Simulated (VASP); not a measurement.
Crystal: Ti2Sn.

```
Ti Sn
1.0
     0.00000    4.01127    4.01127
     4.01127    0.00000    4.01127
     4.01127    4.01127    0.00000
Ti Sn
4 2
Cartesian
  2.7395 5.2830 2.7395
  5.2830 5.2830 5.2830
  5.2830 2.7395 2.7395
  2.7395 2.7395 5.2830
  2.0056 2.0056 2.0056
  4.0113 4.0113 4.0113
```

The cell was built by a generator and needn't be a form met in nature.

- Program: VASP 6.6.1
- Task: relaxation of cell and atoms
- Functional: PBE
- Potentials or basis: VASP PAW PBE potentials, release 64 (Ti_sv, Sn_d)
- Cutoff: 520 eV
- k mesh: 4 × 4 × 4
- Occupations: gaussian, width 0.15 eV
- Spin: no spin polarisation

At the start: pressure 35.6 GPa; volume 21.51 Å³/atom.

Question: Where does the relaxation end?

Answer: Over 7 steps the energy falls by 1188.8 meV/atom and the volume is 36.84 Å³/atom (+71.2 %); space group F-43m (No. 216, to 0.05 Å).

Step by step:
```csv
step,energy change (eV),largest force (eV/Å),pressure (GPa),volume (Å³)
1,0.0000,1.3991,35.65,129.08
2,-5.9649,0.6021,-26.36,240.76
3,-6.8013,0.4216,0.43,200.45
4,-6.9019,0.4964,3.41,202.09
5,-7.0740,0.7532,-0.01,220.86
6,-7.0739,0.7317,0.50,218.70
7,-7.1328,0.0398,0.30,221.02
```

Final structure:
```xyz
6
Lattice="0.0000 4.7988 4.7988 4.7988 0.0000 4.7988 4.7988 4.7988 0.0000" Properties=species:S:1:pos:R:3 pbc="T T T"
Ti    3.2979    6.2997    3.2979
Ti    6.2997    6.2997    6.2997
Ti    6.2997    3.2979    3.2979
Ti    3.2979    3.2979    6.2997
Sn    2.3994    2.3994    2.3994
Sn    4.7988    4.7988    4.7988
```

Caveat: the volume moved by over 15 % at a fixed basis, so the end points are rough.

The PBE cell relaxation behind this (6 atoms in its input) took 5.1 min of wall time on one MPI rank of Intel Xeon 6975P-C (Granite Rapids). The command was `mpirun -np 1 vasp_std > vasp.out`. The host was shared with other jobs, which can slow a run.
